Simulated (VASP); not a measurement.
# CaSe in VASP: notebook, part 2 of 2

VASP 6.6.1. The steps go on from the part before.

## Step 3: Work function, PBEsol

Input file INCAR:

```
SYSTEM = CaSe
PREC = Accurate
ENCUT = 520
EDIFF = 1E-6
ISMEAR = 0
SIGMA = 0.03
LREAL = .False.
LASPH = .True.
NELM = 60
ALGO = Normal
ISIF = 2
LWAVE = .False.
LCHARG = .True.
LDIPOL = .True.
IDIPOL = 3
DIPOL = 0.5 0.5 0.500
GGA = PS
LVHAR = .True.
LVACPOTAV = .True.
KPAR = 4
```

Input file KPOINTS:

```
Automatic mesh
0
Gamma
  6 6 1
  0 0 0
```

Input file POSCAR:

```
CaSe                                    
1.0
    4.1555816600      0.0000000000      0.0000000000
    0.0000000000      4.1555816600      0.0000000000
    0.0000000000      0.0000000000     28.6922000000
  Ca              Se            
     6     6
Direct
     0.0000000000000000    0.0000000000000000    0.2467863185110760
     0.5000000000000000    0.5000000000000000    0.3453402903702809
     1.0000000000000000    0.0000000000000000    0.4490750757823900
     0.5000000000000000    0.5000000000000000    0.5509249242176100
     1.0000000000000000    0.0000000000000000    0.6546597096297191
     0.5000000000000000    0.5000000000000000    0.7532136814889240
     0.5000000000000000    0.5000000000000000    0.2420610283115423
     1.0000000000000000    0.0000000000000000    0.3468161432081756
     0.5000000000000000    0.5000000000000000    0.4484103117275945
     1.0000000000000000    0.0000000000000000    0.5515896882724056
     0.5000000000000000    0.5000000000000000    0.6531838567918243
     1.0000000000000000    0.0000000000000000    0.7579389716884577
```

Potentials or basis: VASP PAW PBE potentials, release 64 (Ca_sv, Se).

Command:

```sh
> cat potpaw_PBE.64/Ca_sv/POTCAR potpaw_PBE.64/Se/POTCAR > POTCAR
> mpirun -np 4 vasp_std > vasp.out
```

OUTCAR:

```text
SYSTEM = CaSe
   PREC = Accurate
   ENCUT = 520
   EDIFF = 1E-6
   ISMEAR = 0
   LREAL = .False.
   LASPH = .True.
   NELM = 60
   ISIF = 2
   GGA = PS

 ion  position               nearest neighbor table
   1  0.000  0.000  0.247-   8 2.87   7 2.94   7 2.94   7 2.94   7 2.94
   2  0.500  0.500  0.345-   8 2.94   8 2.94   8 2.94   8 2.94   9 2.96   7 2.96
   3  0.000  0.000  0.449-   8 2.93   9 2.94   9 2.94   9 2.94   9 2.94  10 2.94
   4  0.500  0.500  0.551-  11 2.93  10 2.94  10 2.94  10 2.94  10 2.94   9 2.94
   5  0.000  0.000  0.655-  11 2.94  11 2.94  11 2.94  11 2.94  10 2.96  12 2.96
   6  0.500  0.500  0.753-  11 2.87  12 2.94  12 2.94  12 2.94  12 2.94
   7  0.500  0.500  0.242-   1 2.94   1 2.94   1 2.94   1 2.94   2 2.96
   8  0.000  0.000  0.347-   1 2.87   3 2.93   2 2.94   2 2.94   2 2.94   2 2.94
   9  0.500  0.500  0.448-   3 2.94   3 2.94   3 2.94   3 2.94   4 2.94   2 2.96
  10  0.000  0.000  0.552-   4 2.94   4 2.94   4 2.94   4 2.94   3 2.94   5 2.96
  11  0.500  0.500  0.653-   6 2.87   4 2.93   5 2.94   5 2.94   5 2.94   5 2.94
  12  0.000  0.000  0.758-   6 2.94   6 2.94   6 2.94   6 2.94   5 2.96

  LATTYP: Found a simple tetragonal cell.
 ALAT       =     4.1555816600
 C/A-ratio  =     6.9044967342

  Lattice vectors:

 A1 = (   4.1555816600,   0.0000000000,   0.0000000000)
 A2 = (   0.0000000000,   4.1555816600,   0.0000000000)
 A3 = (   0.0000000000,   0.0000000000,  28.6922000000)

Analysis of symmetry for initial positions (statically):
=====================================================================
 Subroutine PRICEL returns:
 Original cell was already a primitive cell.

 Routine SETGRP: Setting up the symmetry group for a
 simple tetragonal supercell.

 Subroutine GETGRP returns: Found 16 space group operations
 (whereof  8 operations were pure point group operations)
 out of a pool of 16 trial point group operations.

The static configuration has the point symmetry C_4v.
 The point group associated with its full space group is D_4h.

Analysis of symmetry for dynamics (positions and initial velocities):
=====================================================================
 Subroutine PRICEL returns:
 Original cell was already a primitive cell.

 Routine SETGRP: Setting up the symmetry group for a
 simple tetragonal supercell.

 Subroutine GETGRP returns: Found 16 space group operations
 (whereof  8 operations were pure point group operations)
 out of a pool of 16 trial point group operations.

The dynamic configuration has the point symmetry C_4v.
 The point group associated with its full space group is D_4h.

 Subroutine INISYM returns: Found 16 space group operations
 (whereof  8 operations are pure point group operations),
 and found     1 'primitive' translations

----------------------------------------------------------------------------------------

                                     Primitive cell

  volume of cell :     495.4816

  direct lattice vectors                    reciprocal lattice vectors
     4.155581660  0.000000000  0.000000000     0.240640200  0.000000000  0.000000000
     0.000000000  4.155581660  0.000000000     0.000000000  0.240640200  0.000000000
     0.000000000  0.000000000 28.692200000     0.000000000  0.000000000  0.034852678

  length of vectors
     4.155581660  4.155581660 28.692200000     0.240640200  0.240640200  0.034852678

  position of ions in fractional coordinates (direct lattice)
[... 77 lines left out ...]
   ICHARG =      2    charge: 1-file 2-atom 10-const
   ISPIN  =      1    spin polarized calculation?
   LNONCOLLINEAR =      F non collinear calculations
   LSORBIT =      F    spin-orbit coupling
   LASPH  =      T    aspherical Exc in radial PAW
   ENCUT  =  520.0 eV  38.22 Ry    6.18 a.u.   7.73  7.73 53.35*2*pi/ulx,y,z
   NELM   =     60;   NELMIN=  2; NELMDL= -5     # of ELM steps
   EDIFF  = 0.1E-05   stopping-criterion for ELM
   LREAL  =      F    real-space projection
   EDIFFG = 0.1E-04   stopping-criterion for IOM
   NSW    =      0    number of steps for IOM
   IBRION =     -1    ionic relax: 0-MD 1-quasi-New 2-CG
   NFREE  =      0    steps in history (QN), initial steepest desc. (CG)
   ISIF   =      2    stress and relaxation
   ISYM   =      2    0-nonsym 1-usesym 2-fastsym
   POTIM  = 0.5000    time-step for ionic-motion
   TEBEG  =    0.0;   TEEND  =   0.0 temperature during run
   PSTRESS=    0.0 pullay stress
   NELECT =      96.0000    total number of electrons
   NUPDOWN=      -1.0000    fix difference up-down
   EMIN   =  10.00;   EMAX   =-10.00  energy-range for DOS
   EFERMI =   0.00;   METHOD = LEGACY
   ISMEAR =     0;   SIGMA  =   0.03  broadening in eV -4-tet -1-fermi 0-gaus
   EFERMI_NEDOS =   21; number of points for ismear=-14 and -15
   IALGO  =     38    algorithm
   IMIX   =      4    mixing-type and parameters
     AMIX     =   0.40;   BMIX     =  1.00
     AMIX_MAG =   1.60;   BMIX_MAG =  1.00
  volume/ion in A,a.u.               =      41.29       278.64
  Fermi-wavevector in a.u.,A,eV,Ry     =   0.947304  1.790145 12.209665  0.897385
  Thomas-Fermi vector in A             =   2.075385
   LORBIT       =      0    0 simple, 1 ext, 2 COOP (PROOUT), +10 PAW based schemes
   GGA     = PS    functional components
   LHFCALC =     F    Hartree Fock is set to
   AEXX    =    0.0000 exact exchange contribution
   IVDW    =     0    specifies the selected vdW correction
   LEPSILON=     F    determine dielectric tensor
   LRPA    =     F    only Hartree local field effects (RPA)
 non-spin polarized calculation
 Gauss-broadening in eV      SIGMA  =   0.03
  energy-cutoff  :      520.00
  volume of cell :      495.48
 maximum number of plane-waves:     13388
 NGX is ok and might be reduce to    32
   NGX = 15   NGY = 15   NGZ =107

 dipolmoment           0.000000      0.000000      0.000000 electrons x Angstroem

 number of electron      96.0000024 magnetization

 dipolmoment           0.000000      0.000000     -0.000000 electrons x Angstroem

 Free energy of the ion-electron system (eV)
  ---------------------------------------------------
  ext. energy  EPLUGINS =         0.00000000
  ---------------------------------------------------
  free energy    TOTEN  =       -59.51440533 eV

  energy without entropy =      -59.51440533  energy(sigma->0) =      -59.51440533

 E-fermi :  -0.0746     XC(G=0):  -6.2065

 val. band max:       -0.3251587086   @ k =   0.0000   0.0000   0.0000
 cond. band min:       1.6531367486   @ k =   0.0000   0.0000   0.0000
 fundamental gap:      1.9782954572
 Fermi energy:        -0.0746477701

 k-point     1 :       0.0000    0.0000    0.0000
  band No.  band energies     occupation
      1     -40.0496      2.00000
      2     -40.0496      2.00000
      3     -39.7695      2.00000
      4     -39.7642      2.00000
      5     -39.7413      2.00000
      6     -39.7413      2.00000
[... 589 lines left out ...]
     56       4.4307      0.00000
     57       4.5478      0.00000

------------------------ aborting loop because EDIFF is reached ----------------------------------------

  FORCE on cell =-STRESS in cart. coord.  units (eV):
  Direction    XX          YY          ZZ          XY          YZ          ZX
  --------------------------------------------------------------------------------------
  -------------------------------------------------------------------------------------
  Total       -2.0855831     -2.0855831     -0.2472174      0.0000000      0.0000000     -0.0000000
  in kB       -6.7438917     -6.7438917     -0.7993964      0.0000000      0.0000000     -0.0000000
  external PRESSURE =      -4.7623933 kB  Pullay stress =       0.0000000 kB

 VOLUME and BASIS-vectors are now :
 -----------------------------------------------------------------------------
  energy-cutoff  :      520.00
  volume of cell :      495.48
      direct lattice vectors                 reciprocal lattice vectors
     4.155581660  0.000000000  0.000000000     0.240640200  0.000000000  0.000000000
     0.000000000  4.155581660  0.000000000     0.000000000  0.240640200  0.000000000
     0.000000000  0.000000000 28.692200000     0.000000000  0.000000000  0.034852678

 POSITION                                       TOTAL-FORCE (eV/Angst)
 -----------------------------------------------------------------------------------
      0.00000      0.00000      7.08084        -0.000000     -0.000000      0.006250
      2.07779      2.07779      9.90857         0.000000      0.000000     -0.000346
      0.00000      0.00000     12.88495        -0.000000     -0.000000      0.000656
      2.07779      2.07779     15.80725        -0.000000      0.000000     -0.000656
      0.00000      0.00000     18.78363        -0.000000     -0.000000      0.000346
      2.07779      2.07779     21.61136         0.000000      0.000000     -0.006250
      2.07779      2.07779      6.94526        -0.000000     -0.000000      0.001709
      0.00000      0.00000      9.95092        -0.000000     -0.000000      0.005471
      2.07779      2.07779     12.86588        -0.000000      0.000000      0.004608
      0.00000      0.00000     15.82632        -0.000000     -0.000000     -0.004608
      2.07779      2.07779     18.74128        -0.000000      0.000000     -0.005471
      0.00000      0.00000     21.74694        -0.000000      0.000000     -0.001709
 -----------------------------------------------------------------------------------
    total drift:                                0.000000     -0.000000      0.000000

  FREE ENERGIE OF THE ION-ELECTRON SYSTEM (eV)
  ---------------------------------------------------
  free  energy   TOTEN  =       -59.5144053261 eV

  energy  without entropy=      -59.5144053261  energy(sigma->0) =      -59.51440533

 vacuum level on the upper side and lower side of the slab         4.445         4.445
```

It took 3.1 min on 4 MPI ranks of Intel Xeon Platinum 8488C (Sapphire Rapids), shared host; peak memory 0.61 GiB.

Results:

- Free energy: -59.5144 eV
- Largest force: 0.006 eV/Å
- Band gap on the k mesh: 1.98 eV, direct
- Ionisation potential of the upper face: 4.77 eV

Forces on the atoms (eV/Å):
```
Ca   0.000  0.000  0.006
Ca   0.000  0.000  0.000
Ca   0.000  0.000  0.001
Ca   0.000  0.000 -0.001
Ca   0.000  0.000  0.000
Ca   0.000  0.000 -0.006
Se   0.000  0.000  0.002
Se   0.000  0.000  0.005
Se   0.000  0.000  0.005
Se   0.000  0.000 -0.005
Se   0.000  0.000 -0.005
Se   0.000  0.000 -0.002
```

Levels at points of the mesh, in eV from the valence-band top:
```tsv
k point	band 46	band 47	band 48	band 49	band 50	band 51
(0.00, 0.00, 0.00)	-0.11	0.00	0.00	1.98	2.15	2.46
(0.50, 0.00, 0.00)	-0.97	-0.93	-0.93	4.02	4.02	4.42
(0.50, 0.50, 0.00)	-1.06	-0.58	-0.58	2.13	2.13	2.74
```

Caveat: the PAW data sets were made with another functional, which shifts forces and pressure a little.
